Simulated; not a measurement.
## What DFT gives for Yb$_{2}$Fe$_{7}$CoGe$_{4}$

```xyz
14
Lattice="7.2867 0.0061 0.0040 0.0061 7.3251 0.0297 0.0021 0.0160 3.9313" Properties=species:S:1:pos:R:3 pbc="T T T"
Ge    1.6526    5.7584    3.8709
Ge    5.2318    5.2951    1.9449
Ge    5.5210    1.5903    3.8903
Ge    2.3714    1.9780    1.8311
Yb    0.0538    0.0099    2.0253
Yb    3.6032    3.7342    0.1446
Fe    0.8542    2.5047    0.1716
Fe    1.0619    4.0722    1.9053
Co    6.7327    4.7941    3.6527
Fe    6.3790    3.1375    1.8456
Fe    4.1103    0.9473    2.1743
Fe    4.6883    6.7118    0.1365
Fe    2.7761    6.2377    1.8622
Fe    2.6115    0.3789    3.9295
```

Single point with r2SCAN, no spin polarisation. Cutoff 500 eV, PAW datasets, 3×3×5 (shifted by 0, 0.5, 0.5 steps) k mesh, fermi-dirac filling (width 0.0923 eV).

- Stress: The pressure is -7.9 GPa (compression positive), so with the atoms held at these fractions the cell would first shrink; the forces are large, so a full relaxation may end otherwise. The principal stresses -13.3, -7.3, -3.0 GPa differ, so its shape would change too.
- Contacts: Ge–Fe at 2.05 Å: least valence density 0.81 e/Å³ and ELF 0.41 there. Fe–Fe at 2.18 Å: least valence density 0.63 e/Å³ and ELF 0.30 there. Ge–Co at 2.33 Å: least valence density 0.49 e/Å³ and ELF 0.41 there. Both are smooth PAW fields, read partly inside the augmentation spheres.
- Formation energy: 0.37 eV an atom against the elements' usual phases (free molecules for gases, crystals otherwise, with no correction for O₂ or N₂), so at this geometry it isn't bound against them. Relaxing would lower it.
- Electronic structure: It is a metal, with about 21 states/eV a cell as the mean within 0.25 eV of the Fermi level, mostly Fe d (71 %).

Origin: a cell with a point defect, so it need not be a known compound. Caveats: no spin polarisation, so a magnetic state may lie lower; the k mesh is coarse if the cell is a metal; atoms or cell far from equilibrium; f levels without a U or exact exchange are poorly placed.

Time and hardware: the run behind this (14 atoms in its input) took 9.4 min on 2 threads (processor not recorded). The command was `dft run input.yaml --threads 2 --pin off --max-ram 5120MiB --backend cpu --events-out ev --progress --plain --runs-dir out`. The program was a development build.
